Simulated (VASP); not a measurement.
# CdI2 (P-3m1) in VASP: single point with r2SCAN

Aim: the single point of CdI2 with r2SCAN.

Everything below comes from runs of VASP 6.6.1. Logs are shortened: lines on timing, memory, paths and dates and some standing lists are left out, and cuts for length are marked.

**1. The cell of the first run**

Symmetry: P-3m1, No. 164, trigonal system. The conventional cell has a = 4.265 Å, b = 4.265 Å, c = 6.906 Å, α = 90.00°, β = 90.00°, γ = 120.00°. I (site symmetry 3m) has 3 Cd at 3.00 Å within 3.9 Å. Cd (site symmetry -3m) has 6 I at 3.00 Å within 3.9 Å.

**2. Single point, r2SCAN**

POSCAR

```
CdI2
1.0
    4.2650000000      0.0000000000      0.0000000000
   -2.1325000000      3.6935983471      0.0000000000
    0.0000000000      0.0000000000      6.9064042347
I Cd
2 1
Direct
    0.3333333333      0.6666666667      0.0026158649
    0.6666666667      0.3333333333      0.4988418610
    0.0000000000      0.0000000000      0.2507288630
```

INCAR.step1

```
SYSTEM = CdI2
PREC = Accurate
ENCUT = 550
ISMEAR = 0
SIGMA = 0.01
LREAL = .False.
LASPH = .True.
NELM = 120
NBANDS = 20
GGA = PE
ALGO = Normal
EDIFF = 1E-5
LWAVE = .True.
LCHARG = .False.
GGA_COMPAT = .False.
```

INCAR.step2

```
SYSTEM = CdI2
PREC = Accurate
ENCUT = 550
EDIFF = 1E-6
ISMEAR = 0
SIGMA = 0.01
LREAL = .False.
LASPH = .True.
NELM = 120
ALGO = Normal
ISIF = 2
LWAVE = .False.
LCHARG = .True.
METAGGA = R2SCAN
LMIXTAU = .True.
LELF = .True.
LVHAR = .True.
NBANDS = 20
ISTART = 1
GGA_COMPAT = .False.
```

KPOINTS

```
regular mesh
0
Gamma
  8 8 4
  0 0 0
```

Potentials or basis: VASP PAW PBE potentials, release 64 (I, Cd).

The run is started by

```console
cat potpaw_PBE.64/I/POTCAR potpaw_PBE.64/Cd/POTCAR > POTCAR
cp INCAR.step1 INCAR
mpirun -np 1 vasp_std > vasp.out
cp INCAR.step2 INCAR
mpirun -np 1 vasp_std > vasp.out
```

OUTCAR:

```text
SYSTEM = CdI2
   PREC = Accurate
   ENCUT = 550
   EDIFF = 1E-6
   ISMEAR = 0
   LREAL = .False.
   LASPH = .True.
   NELM = 120
   ISIF = 2
   METAGGA = R2SCAN
   ISTART = 1

 ion  position               nearest neighbor table
   1  0.333  0.667  0.003-   3 3.00   3 3.00   3 3.00
   2  0.667  0.333  0.499-   3 3.00   3 3.00   3 3.00
   3  0.000  0.000  0.251-   2 3.00   2 3.00   2 3.00   1 3.00   1 3.00   1 3.00

  LATTYP: Found a hexagonal cell.
 ALAT       =     4.2650000000
 C/A-ratio  =     1.6193210398

  Lattice vectors:

 A1 = (   4.2650000000,   0.0000000000,   0.0000000000)
 A2 = (  -2.1325000000,   3.6935983471,   0.0000000000)
 A3 = (   0.0000000000,   0.0000000000,   6.9064042347)

Analysis of symmetry for initial positions (statically):
=====================================================================
 Subroutine PRICEL returns:
 Original cell was already a primitive cell.

 Routine SETGRP: Setting up the symmetry group for a
 hexagonal supercell.

 Subroutine GETGRP returns: Found 12 space group operations
 (whereof  6 operations were pure point group operations)
 out of a pool of 24 trial point group operations.

The static configuration has the point symmetry C_3v.
 The point group associated with its full space group is D_3d.

Analysis of symmetry for dynamics (positions and initial velocities):
=====================================================================
 Subroutine PRICEL returns:
 Original cell was already a primitive cell.

 Routine SETGRP: Setting up the symmetry group for a
 hexagonal supercell.

 Subroutine GETGRP returns: Found 12 space group operations
 (whereof  6 operations were pure point group operations)
 out of a pool of 24 trial point group operations.

The dynamic configuration has the point symmetry C_3v.
 The point group associated with its full space group is D_3d.

 Subroutine INISYM returns: Found 12 space group operations
 (whereof  6 operations are pure point group operations),
 and found     1 'primitive' translations

----------------------------------------------------------------------------------------

                                     Primitive cell

  volume of cell :     108.7979

  direct lattice vectors                    reciprocal lattice vectors
     4.265000000  0.000000000  0.000000000     0.234466589  0.135369348  0.000000000
    -2.132500000  3.693598347  0.000000000     0.000000000  0.270738696  0.000000000
     0.000000000  0.000000000  6.906404235     0.000000000  0.000000000  0.144793146

  length of vectors
     4.265000000  4.265000000  6.906404235     0.270738696  0.270738696  0.144793146

  position of ions in fractional coordinates (direct lattice)
     0.333333333  0.666666667  0.002615865
     0.666666667  0.333333333  0.498841861
     0.000000000  0.000000000  0.250728863

  ion indices of the primitive-cell ions
   primitive index   ion index
                 1           1
                 2           2
                 3           3

----------------------------------------------------------------------------------------

 KPOINTS: regular mesh

Automatic generation of k-mesh.
 Grid dimensions read from file:
 generate k-points for:    8    8    4

 Generating k-lattice:

  Cartesian coordinates                     Fractional coordinates (reciprocal lattice)
     0.029308324  0.016921168  0.000000000     0.125000000  0.000000000  0.000000000
     0.000000000  0.033842337  0.000000000     0.000000000  0.125000000  0.000000000
     0.000000000  0.000000000  0.036198287     0.000000000  0.000000000  0.250000000

  Length of vectors
     0.033842337  0.033842337  0.036198287

  Shift w.r.t. Gamma in fractional coordinates (k-lattice)
     0.000000000  0.000000000  0.000000000

 Subroutine IBZKPT returns following result:
 ===========================================

 Found     35 irreducible k-points:

 Following reciprocal coordinates:
            Coordinates               Weight
  0.000000  0.000000  0.000000      1.000000
  0.125000  0.000000  0.000000      6.000000
  0.250000  0.000000  0.000000      6.000000
  0.375000  0.000000  0.000000      6.000000
  0.500000  0.000000  0.000000      3.000000
  0.125000  0.125000  0.000000      6.000000
[... 16 lines left out ...]
 -0.125000  0.500000  0.250000     12.000000
  0.250000  0.250000  0.250000     12.000000
 [... further k-points ...]
   k-points           NKPTS =     35   k-points in BZ     NKDIM =     35   number of bands    NBANDS=     20
   number of dos      NEDOS =    301   number of ions     NIONS =      3
   total plane-waves  NPLWV =  69984
   dimension x,y,z NGX =    36 NGY =   36 NGZ =   54
   dimension x,y,z NGXF=    72 NGYF=   72 NGZF=  108
   ions per type =               2   1
   NGX,Y,Z   is equivalent  to a cutoff of  14.03, 14.03, 13.00 a.u.
   NGXF,Y,Z  is equivalent  to a cutoff of  28.06, 28.06, 26.00 a.u.
 SYSTEM =  CdI2
   PREC   = accura    normal or accurate (medium, high low for compatibility)
   ISTART =      1    job   : 0-new  1-cont  2-samecut
   ICHARG =      0    charge: 1-file 2-atom 10-const
   ISPIN  =      1    spin polarized calculation?
   LNONCOLLINEAR =      F non collinear calculations
   LSORBIT =      F    spin-orbit coupling
   LASPH  =      T    aspherical Exc in radial PAW
   ENCUT  =  550.0 eV  40.42 Ry    6.36 a.u.   8.16  8.16 13.21*2*pi/ulx,y,z
   NELM   =    120;   NELMIN=  2; NELMDL=  0     # of ELM steps
   EDIFF  = 0.1E-05   stopping-criterion for ELM
   LREAL  =      F    real-space projection
   EDIFFG = 0.1E-04   stopping-criterion for IOM
   NSW    =      0    number of steps for IOM
   IBRION =     -1    ionic relax: 0-MD 1-quasi-New 2-CG
   NFREE  =      0    steps in history (QN), initial steepest desc. (CG)
   ISIF   =      2    stress and relaxation
   ISYM   =      2    0-nonsym 1-usesym 2-fastsym
   POTIM  = 0.5000    time-step for ionic-motion
   TEBEG  =    0.0;   TEEND  =   0.0 temperature during run
   PSTRESS=    0.0 pullay stress
   NELECT =      26.0000    total number of electrons
   NUPDOWN=      -1.0000    fix difference up-down
   EMIN   =  10.00;   EMAX   =-10.00  energy-range for DOS
   EFERMI =   0.00;   METHOD = LEGACY
   ISMEAR =     0;   SIGMA  =   0.01  broadening in eV -4-tet -1-fermi 0-gaus
   EFERMI_NEDOS =   21; number of points for ismear=-14 and -15
   IALGO  =     38    algorithm
   IMIX   =      4    mixing-type and parameters
     AMIX     =   0.40;   BMIX     =  1.00
     AMIX_MAG =   1.60;   BMIX_MAG =  1.00
  volume/ion in A,a.u.               =      36.27       244.73
  Fermi-wavevector in a.u.,A,eV,Ry     =   1.015919  1.919808 14.042454  1.032091
  Thomas-Fermi vector in A             =   2.149233
   LORBIT       =      0    0 simple, 1 ext, 2 COOP (PROOUT), +10 PAW based schemes
   METAGGA = R2SCAN    functional components
   LHFCALC =     F    Hartree Fock is set to
   AEXX    =    0.0000 exact exchange contribution
   IVDW    =     0    specifies the selected vdW correction
   LEPSILON=     F    determine dielectric tensor
   LRPA    =     F    only Hartree local field effects (RPA)
 non-spin polarized calculation
 Gauss-broadening in eV      SIGMA  =   0.01
  energy-cutoff  :      550.00
  volume of cell :      108.80
 maximum number of plane-waves:      3204
 NGX is ok and might be reduce to    36
   NGX = 17   NGY = 17   NGZ = 27

 number of electron      25.9999991 magnetization

 Free energy of the ion-electron system (eV)
  ---------------------------------------------------
  ext. energy  EPLUGINS =         0.00000000
  ---------------------------------------------------
  free energy    TOTEN  =       -71.36114535 eV

  energy without entropy =      -71.36114535  energy(sigma->0) =      -71.36114535

 E-fermi :   1.6597     XC(G=0):  -8.9185

 val. band max:        1.5556881137   @ k =   0.0000   0.1250   0.2500
 cond. band min:       4.3698744183   @ k =   0.5000   0.0000   0.5000
 fundamental gap:      2.8141863046
 Fermi energy:         1.6597395621

 k-point     1 :       0.0000    0.0000    0.0000
  band No.  band energies     occupation
      1     -10.8590      2.00000
      2     -10.1397      2.00000
      3      -6.2806      2.00000
      4      -6.2806      2.00000
      5      -6.1528      2.00000
      6      -6.0779      2.00000
[... 12 lines left out ...]
     19      11.2540      0.00000
     20      11.2555      0.00000

 k-point     2 :       0.1250    0.0000    0.0000
  band No.  band energies     occupation
      1     -10.7808      2.00000
      2     -10.1297      2.00000
      3      -6.2695      2.00000
      4      -6.2404      2.00000
      5      -6.1379      2.00000
      6      -6.0811      2.00000
[... 12 lines left out ...]
     19      10.6186      0.00000
     20      11.0988      0.00000

 k-point     3 :       0.2500    0.0000    0.0000
  band No.  band energies     occupation
      1     -10.5761      2.00000
      2     -10.1096      2.00000
      3      -6.2503      2.00000
      4      -6.1651      2.00000
      5      -6.0944      2.00000
      6      -6.0678      2.00000
[... 12 lines left out ...]
     19      10.0982      0.00000
     20      11.2001      0.00000

 k-point     4 :       0.3750    0.0000    0.0000
  band No.  band energies     occupation
      1     -10.3338      2.00000
      2     -10.1064      2.00000
      3      -6.2430      2.00000
      4      -6.1568      2.00000
      5      -6.0729      2.00000
      6      -6.0352      2.00000
[... 12 lines left out ...]
     19      10.8950      0.00000
     20      11.5087      0.00000

 k-point     5 :       0.5000    0.0000    0.0000
  band No.  band energies     occupation
      1     -10.1699      2.00000
      2     -10.1610      2.00000
      3      -6.2430      2.00000
      4      -6.1635      2.00000
      5      -6.0657      2.00000
      6      -6.0202      2.00000
[... 12 lines left out ...]
     19      11.2979      0.00000
     20      11.8724      0.00000
[... 353 lines left out ...]
      6      -6.0471      2.00000
[... 12 lines left out ...]
     19      10.3026      0.00000
     20      11.4008      0.00000

 k-point    22 :       0.3750    0.1250    0.2500
  band No.  band energies     occupation
      1     -10.2280      2.00000
      2     -10.0996      2.00000
      3      -6.2158      2.00000
      4      -6.1483      2.00000
      5      -6.0645      2.00000
      6      -6.0318      2.00000
[... 12 lines left out ...]
     19      11.0468      0.00000
     20      11.7184      0.00000

 k-point    23 :      -0.1250    0.5000    0.2500
  band No.  band energies     occupation
      1     -10.1716      2.00000
      2     -10.1592      2.00000
      3      -6.2168      2.00000
      4      -6.1472      2.00000
      5      -6.0631      2.00000
      6      -6.0315      2.00000
[... 12 lines left out ...]
     19      11.2257      0.00000
     20      12.1231      0.00000

 k-point    24 :       0.2500    0.2500    0.2500
  band No.  band energies     occupation
      1     -10.2153      2.00000
      2     -10.1161      2.00000
      3      -6.1830      2.00000
      4      -6.1206      2.00000
      5      -6.0753      2.00000
      6      -6.0308      2.00000
[... 12 lines left out ...]
     19       9.9273      0.00000
     20      11.2443      0.00000

 [... further k-points ...]
[... 5 lines left out ...]
  --------------------------------------------------------------------------------------
  -------------------------------------------------------------------------------------
  Total        0.4531947      0.4531947      0.5417359     -0.0000000      0.0000000      0.0000000
  in kB        6.6738234      6.6738234      7.9776957     -0.0000000      0.0000000      0.0000000
  external PRESSURE =       7.1084475 kB  Pullay stress =       0.0000000 kB

 VOLUME and BASIS-vectors are now :
 -----------------------------------------------------------------------------
  energy-cutoff  :      550.00
  volume of cell :      108.80
      direct lattice vectors                 reciprocal lattice vectors
     4.265000000  0.000000000  0.000000000     0.234466589  0.135369348  0.000000000
    -2.132500000  3.693598347  0.000000000     0.000000000  0.270738696  0.000000000
     0.000000000  0.000000000  6.906404235     0.000000000  0.000000000  0.144793146

 POSITION                                       TOTAL-FORCE (eV/Angst)
 -----------------------------------------------------------------------------------
     -0.00000      2.46240      0.01807        -0.000000     -0.000000     -0.019118
      2.13250      1.23120      3.44520         0.000000      0.000000      0.019118
      0.00000      0.00000      1.73163         0.000000      0.000000      0.000000
 -----------------------------------------------------------------------------------
    total drift:                                0.000000      0.000000     -0.000019

  FREE ENERGIE OF THE ION-ELECTRON SYSTEM (eV)
  ---------------------------------------------------
  free  energy   TOTEN  =       -71.3611453498 eV

  energy  without entropy=      -71.3611453498  energy(sigma->0) =      -71.36114535
```

Wall time 4 min (1 thread of Intel Xeon Platinum 8259CL at 2.50GHz (Skylake/Cascade Lake), shared host); peak memory 0.32 GiB.

What came out:

- Free energy: -71.3611 eV
- Pressure: 0.7 GPa
- Largest force: 0.019 eV/Å
- Band gap on the k mesh: 2.81 eV, indirect (least direct gap 3.14 eV)

Forces on the atoms (eV/Å):
```
I    0.000  0.000 -0.019
I    0.000  0.000  0.019
Cd   0.000  0.000  0.000
```

Stress tensor (GPa, compression positive):
```
0.67 0.00 0.00
0.00 0.67 0.00
0.00 0.00 0.80
```

Caveat: the PAW data sets were made with another functional, which shifts forces and pressure a little; spin-orbit coupling is left out, which moves the levels of the heavy elements.
